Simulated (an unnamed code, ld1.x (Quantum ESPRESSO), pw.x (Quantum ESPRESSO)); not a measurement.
**hydrogen (H): does the ultrasoft potential hold in the solid?**

- Element: hydrogen (H)
- Generator: ld1.x (Quantum ESPRESSO) 7.5
- Type: ultrasoft
- Functional: LDA (PW92)
- Relativity: scalar-relativistic
- Frozen core: none
- Valence charge: 1
- Reference configuration: 1s0.5 (charge +0.5)
- Partial waves: 1s (bound): rcut 1.10, rcutus 1.30 bohr; 1s channel at -0.15 Ry: rcut 1.10, rcutus 1.30 bohr; 2p channel at 0.15 Ry: rc 1.30 bohr
- Local potential: the p channel
- Core correction: none
- Augmentation charge: built from norm-conserving waves at rcut, not smoothed further

Atomic tests: cutoffs needed: 12 Ry and 21 Ry (the cutoffs (Ry, on a coarse ladder) from which the occupation-weighted sum of valence levels, in a spherical-Bessel basis at the reference potential, stays within 10 and 1 mRy of its value at 400 Ry); ghost test: no extra level below or beside the all-electron valence levels (s, p, d, f tested) (spherical-Bessel basis up to 400 Ry, 20 bohr box); lowest eigenvalue of the overlap operator: 0.98 (s channel).

Crystal test: diamond H in pw.x 7.5, no spin, 15³ k-points, Fermi–Dirac smearing 0.01 Ry, cutoffs 40/600 Ry. The reference is all-electron LAPW (unnamed code) with the same functional, mesh and smearing; V0 and B0 come from Birch–Murnaghan fits to the pressures at five volumes. Errors are pseudo minus all-electron; Δ is the rms difference of the E(V) curves that follow from these fits, minima aligned, over ±6 % about the mean V0. Mesh and smearing are coarse, so the numbers serve the comparison and aren't converged zero-temperature values; the lattice is a test structure that the element need not adopt.

```
V (Å³/atom)  P all-electron (GPa)  P pseudo (GPa)
      3.170                  5.57            5.34
      3.254                  2.74            2.52
      3.337                  0.18           -0.02
      3.420                 -2.12           -2.32
      3.504                 -4.21           -4.39
```

All-electron: a0 = 2.991 Å (V0 = 3.34 Å³/atom), B0 = 96.5 GPa.

Pseudopotential: mean pressure error (GPa): -0.20; a0 (Å): 2.988; a0 error (%): -0.07; B0 error (%): +0.2; Δ (meV/atom): 0.1. The largest radius (1.30 bohr) exceeds half the bond length (1.22 bohr), so the spheres overlap, which is one possible source of error among others.

**Question.** At the middle volume, how do free energy and pressure move when the wave cutoff is lowered (ecutrho held at 600 Ry)?

**Answer.**

```json
{"cutoff (Ry)": "18", "shift of F (meV/atom)": "+35.5", "shift of P (GPa)": "-4.85"}
{"cutoff (Ry)": "24", "shift of F (meV/atom)": "+7.0", "shift of P (GPa)": "-1.60"}
{"cutoff (Ry)": "32", "shift of F (meV/atom)": "+0.5", "shift of P (GPa)": "-0.21"}
```

Input at the middle volume:

```
&control
  calculation='scf', prefix='x', pseudo_dir='./', outdir='./tmp', tstress=.true., disk_io='none'
/
&system
  ibrav=0, nat=2, ntyp=1, ecutwfc=40, ecutrho=600, nbnd=8,
  occupations='smearing', smearing='fd', degauss=0.01
/
&electrons
  conv_thr=1e-09, mixing_beta=0.4, electron_maxstep=70
/
ATOMIC_SPECIES
H 1.0 H.UPF
CELL_PARAMETERS angstrom
  0.00000000 1.49434911 1.49434911
  1.49434911 0.00000000 1.49434911
  1.49434911 1.49434911 0.00000000
ATOMIC_POSITIONS crystal
H 0.0000 0.0000 0.0000
H 0.2500 0.2500 0.2500
K_POINTS automatic
15 15 15 0 0 0
```

```bash
pw.x < H.scf.in > H.scf.out
```

Lines of the output:

```
Message from routine setup:
     using ibrav=0 with symmetry is DISCOURAGED, use correct ibrav instead
     lattice parameter (alat)  =       3.9936  a.u.
     unit-cell volume          =      45.0384 (a.u.)^3
     number of electrons       =         2.00
     number of Kohn-Sham states=            8
     kinetic-energy cutoff     =      40.0000  Ry
     charge density cutoff     =     600.0000  Ry
     scf convergence threshold =      1.0E-09
     Exchange-correlation= PW
     number of k points=   120  Fermi-Dirac smearing, width (Ry)=  0.0100
     iteration #  1     ecut=    40.00 Ry     beta= 0.40
     total energy              =      -2.20627631 Ry
     estimated scf accuracy    <       0.00032670 Ry
     iteration #  2     ecut=    40.00 Ry     beta= 0.40
     total energy              =      -2.20634971 Ry
     estimated scf accuracy    <       0.00011955 Ry
     iteration #  3     ecut=    40.00 Ry     beta= 0.40
     total energy              =      -2.20635227 Ry
     estimated scf accuracy    <       0.00000009 Ry
     iteration #  4     ecut=    40.00 Ry     beta= 0.40
     the Fermi energy is     2.8693 ev
!    total energy              =      -2.20635228 Ry
     estimated scf accuracy    <          9.5E-10 Ry
     smearing contrib. (-TS)   =      -0.00034991 Ry
     The total energy is F=E-TS. E is the sum of the following terms:
     one-electron contribution =       0.91990506 Ry
     hartree contribution      =       0.11780283 Ry
     xc contribution           =      -1.33614342 Ry
     ewald contribution        =      -1.90756683 Ry
     convergence has been achieved in   4 iterations
          total   stress  (Ry/bohr**3)                   (kbar)     P=       -0.21
     Message from routine punch:
     Nothing written, as per user request (disk_io='none')
```

The run at the middle volume (120 k-points, 4 iterations) took about 1.5 s on one core of a shared host (Neoverse-V1, 32 threads, 247 GiB, load 18).
